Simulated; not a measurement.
Theory: DFT PBE, scalar-relativistic, plane waves, PAW. Settings: cutoff 420 eV, Γ-centred meshes spaced at most about 0.3 Å⁻¹, and about 0.25 Å⁻¹ or finer for metals (2π included), Gaussian smearing. No spin polarisation.

Each guess is relaxed in cell and atoms at zero pressure, on a coarse mesh first where it starts far from rest and then on a converged one. The steps can't lower the symmetry of the start, but it can rise. Energies are static (0 K, no zero-point motion).

Two unrelaxed guesses for Ga2TeO2:

A.

```yaml
crystal:
  lattice:
    - [-2.75634, 2.75634, 3.24949]
    - [2.75634, -2.75634, 3.24949]
    - [2.75634, 2.75634, -3.24949]
  atoms:
    - { symbol: Ga, position: [0.75000, 0.25000, 0.50000] }
    - { symbol: Ga, position: [0.25000, 0.75000, 0.50000] }
    - { symbol: Te, position: [0.50000, 0.50000, 0.00000] }
    - { symbol: O, position: [0.50000, 0.00000, 0.50000] }
    - { symbol: O, position: [0.00000, 0.50000, 0.50000] }
```

B.

```yaml
crystal:
  lattice:
    - [-2.11746, 2.11746, 4.87348]
    - [2.11746, -2.11746, 4.87348]
    - [2.11746, 2.11746, -4.87348]
  atoms:
    - { symbol: Ga, position: [0.25000, 0.75000, 0.50000] }
    - { symbol: Ga, position: [0.75000, 0.25000, 0.50000] }
    - { symbol: Te, position: [0.00000, 0.00000, 0.00000] }
    - { symbol: O, position: [0.37020, 0.37020, 0.00000] }
    - { symbol: O, position: [0.62980, 0.62980, 0.00000] }
```

Question: Which guess leads to the lower structure, and by how much?

Answer: B ends lower, by 269 meV/atom. A: I4/mmm at 19.8 Å³/atom → I4/mmm at 27.0 Å³/atom; B: I4/mmm at 17.5 Å³/atom → I4/mmm at 17.6 Å³/atom. Counting O or Te atoms around Ga (for each partner element, those within 1.25 times its shortest distance or 1.15 times the sum of covalent radii, where it is the nearest in units of that sum or under 1.3; a plus sign parts groups by distance over the sum of covalent radii), the end of A has Ga 2 and the end of B has Ga 4+4. End of A. Conventional cell: a = 6.150 Å, c = 7.145 Å. Around Ga lie 2 O at 1.79 Å, 4 Te at 3.56 Å and 2 Ga at 3.57 Å; Te has 4 O at 3.08 Å and 8 Ga at 3.56 Å; O is surrounded by 2 Ga at 1.79 Å and 2 Te at 3.08 Å. End of B. Conventional cell: a = 4.025 Å, c = 10.842 Å. Around Ga lie 4 O at 2.06 Å, 4 Ga at 2.85 Å and 4 Te at 3.38 Å; Te has 2 O at 3.14 Å and 8 Ga at 3.38 Å; O is surrounded by 4 Ga at 2.06 Å, 4 O at 2.97 Å and 1 Te at 3.14 Å.

Ends held by symmetry can be saddle points. Neither end is the lowest form computed: that has space group P6_3/mmc (No. 194) and lies 0.34 eV/atom below the better end. No dispersion correction is applied, so the spacing and binding between layers, chains or molecules are poorly described (I4/mmm at 17.6 Å³/atom, I4/mmm at 27.0 Å³/atom), and this can change margins and order among such cells. These runs have no spin–orbit coupling, which can matter for Te. Some types were kept out of the candidates beforehand, so the set may lack a known form.
